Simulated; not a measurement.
Level of theory: DFT PBE, scalar-relativistic, plane waves, PAW. Settings: cutoff 420 eV, Γ-centred meshes spaced at most about 0.3 Å⁻¹, and about 0.25 Å⁻¹ or finer for metals (2π included), Gaussian smearing. No spin polarisation.

The zero of energy is the elements' standard structures at the same level (F₂ as a molecule); no fitted shifts are applied.

All energies are static (0 K, no zero-point motion). The comparison covers the computed candidates alone. An odd number of electrons in the primitive cell allows no gap without spin; a larger cell or a magnetic state could open one. The cell is a metal run without spin; a magnetic state may lie lower.

A search for GeF5 gave 6 distinct relaxed structures. Coordination counts F atoms around Ge (those within 1.25 times the shortest such distance or 1.15 times the sum of covalent radii, 1.27 where that leaves under three; a plus sign parts nearer from farther groups; the shortest distance is added where it exceeds 1.18 times the sum of covalent radii). Cells relaxed within their symmetry can be saddle points.

Question: What is the best candidate for GeF5?

Answer: The one with space group R-3m (No. 166), reached from: random cell. It has a = 5.579 Å, c = 7.804 Å, 11.7 Å³/atom, no gap on the mesh. Around Ge lie 6 F at 2.07 Å; around F on a site of symmetry 2/m lie 2 Ge at 2.07 Å; F on a site of symmetry 3m is surrounded by 1 F at 1.42 Å. Its energy over the elements is −1.27 eV/atom. Whether it is stable depends on the other phases of the system, which aren't compared here. An observed structure of this formula, if there is one, may be missing.

```cif
data_structure
_symmetry_space_group_name_H-M 'P 1'
_symmetry_Int_Tables_number 1
_cell_length_a 4.1402
_cell_length_b 4.1402
_cell_length_c 4.1402
_cell_angle_alpha 84.712
_cell_angle_beta 84.712
_cell_angle_gamma 84.712
_cell_volume 70.11
loop_
_atom_site_label
_atom_site_type_symbol
_atom_site_fract_x
_atom_site_fract_y
_atom_site_fract_z
_atom_site_occupancy
Ge1 Ge 0.00000 0.00000 0.00000 1
F1 F 0.00000 0.00000 0.50000 1
F2 F 0.50000 0.00000 0.00000 1
F3 F 0.00000 0.50000 0.00000 1
F4 F 0.40931 0.40931 0.40931 1
F5 F 0.59069 0.59069 0.59069 1
```

Question: How much higher is the F-43m structure with 11.2 Å³/atom and coordination Ge 16 from 2.7 Å (reached from: ZrNi5 type (F-43m))?

Answer: 0.96 eV/atom. It has no gap on its mesh.

Question: How much higher is the P6/mmm structure with 17.6 Å³/atom and coordination Ge 12+12 from 3.5 Å (reached from: random cell)?

Answer: 1.43 eV/atom. It has no gap on its mesh.
